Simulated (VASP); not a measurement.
Runs of VASP 6.6.1 on BaCu. It takes space group Fm-3m (No. 225, cubic). The conventional cell has a = 5.975 Å, b = 5.975 Å, c = 5.975 Å, α = 90.00°, β = 90.00°, γ = 90.00°. Around Ba (site symmetry m-3m) lie 6 Cu at 2.99 Å. Around Cu (site symmetry m-3m) lie 6 Ba at 2.99 Å. The cell was built by a generator and needn't be a form met in nature.

```tsv
task	level	U	cell	cutoff (eV)	smearing	LDAUTYPE	hund's J	other keys	gap on the mesh (eV)	pressure (GPa)
density of states	PBEsol+U	Cu d U = 2 eV, J = 1.0 eV	atoms moved at random, drawn with an rms of 0.05 Å	520	fermi-dirac 0.05 eV	1	1	EDIFF = 1e-05; NELMIN = 4; PREC = Normal	none	9.0
band structure	r2SCAN+D3(BJ)	-	as given	520	methfessel-paxton 0.2 eV	-	-	-	-	(a)
single point	PBE	-	as given	520	fermi-dirac 0.05 eV	-	-	-	none	12.0
relaxation of cell and atoms	PBE	-	relaxed	600	methfessel-paxton 0.1 eV	-	-	-	none	-0.1
relaxation of the atoms	r2SCAN	-	atoms relaxed	520	methfessel-paxton 0.1 eV	-	-	-	none	11.7
```

Alike in all rows: potentials or basis VASP PAW PBE potentials, release 64 (Ba_sv, Cu); no spin polarisation; k mesh 8 × 8 × 8.

Task: Estimate the missing entries.

Result: (a) 10.6.

Caveats: the PAW data sets were made with another functional, which shifts forces and pressure a little (some runs); U without spin polarisation on a metal has little footing (some runs); the U is typed as a test and isn't derived for this compound (some runs); spin-orbit coupling is left out, which moves the levels of the heavy elements (some runs); pairwise dispersion overbinds metals, which lowers pressure and volume (some runs); the relaxation stopped at its first step, so nothing moved (some runs).

A k mesh can miss the band edges, and the runs leave out spin-orbit coupling on Ba.

A gap of «none» marks a metal or a gap under the smearing width.

Run times: 5 timed runs behind this (inputs of 2 atoms) needed 26 s to 3.3 min of wall time each (median 77 s), on one MPI rank of Intel Xeon Platinum 8488C (Sapphire Rapids). Of these: PBE single point, 26 s; r2SCAN relaxation, 63 s; PBE cell relaxation, 77 s; r2SCAN+D3(BJ) band structure, 3.3 min. Launch command of the longest: `mpirun -np 1 vasp_std > vasp.out`. Each time covers all that its run computed. The hosts were shared with other jobs, which can slow a run.
